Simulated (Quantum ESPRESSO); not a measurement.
ReSe2, 3 atoms in the cell. Symmetry: C2/m, No. 12, monoclinic system. The conventional cell has a = 6.573 Å, b = 4.029 Å, c = 4.635 Å, α = 90.00°, β = 90.04°, γ = 90.00°. Re (site symmetry 2/m) is surrounded by 6 Se at 2.45 to 2.72 Å. Se (site symmetry m) has 3 Re at 2.45 to 2.72 Å as nearest neighbours. The cell comes from a database or a generator and needn't be the stable form of this composition.

* Program: Quantum ESPRESSO 7.5
* Task: single point
* Functional: PBE
* Potentials or basis: JTH 2.0 PBE
* Cutoff: 490 eV
* Density cutoff: 2939 eV
* k mesh: 4 × 4 × 3
* Occupations: gaussian, width 0.05 eV
* Spin: collinear spin, ferromagnetic start
* Starting moments: [3.0, 0.0, 0.0] μB
* Hubbard terms: Re d U = 5 eV
* Hubbard projectors: ortho-atomic
* Double: 6
* Magnetic state asked for: free
* Moments locked: none
* Start of the occupations: random1
* Formal shell electrons: 1 d3
* Mixing beta: 0.3
* Iterations with occupations held: 5
* Nosym: yes
* SCF threshold: 1.2e-07 Ry
* Most SCF iterations: 120
* Mixing ndim: 12

Potentials or basis: JTH 2.0 PBE.

Run with:

```console
$ OMP_NUM_THREADS=1 pw.x -in start.in > start.out
$ cp occup.txt tmp/pwscf.save/occup.txt
$ OMP_NUM_THREADS=1 pw.x -in pw.in > pw.out
```

Hardware: 1 thread of Arm Neoverse V2, on a shared host.

How long does it take, and how much memory?

It took 2.5 min on 1 thread of Arm Neoverse V2 (shared host), peak memory 0.16 GiB. Counts: scf iterations 39, bands 24, k points 26, g dense 22165.
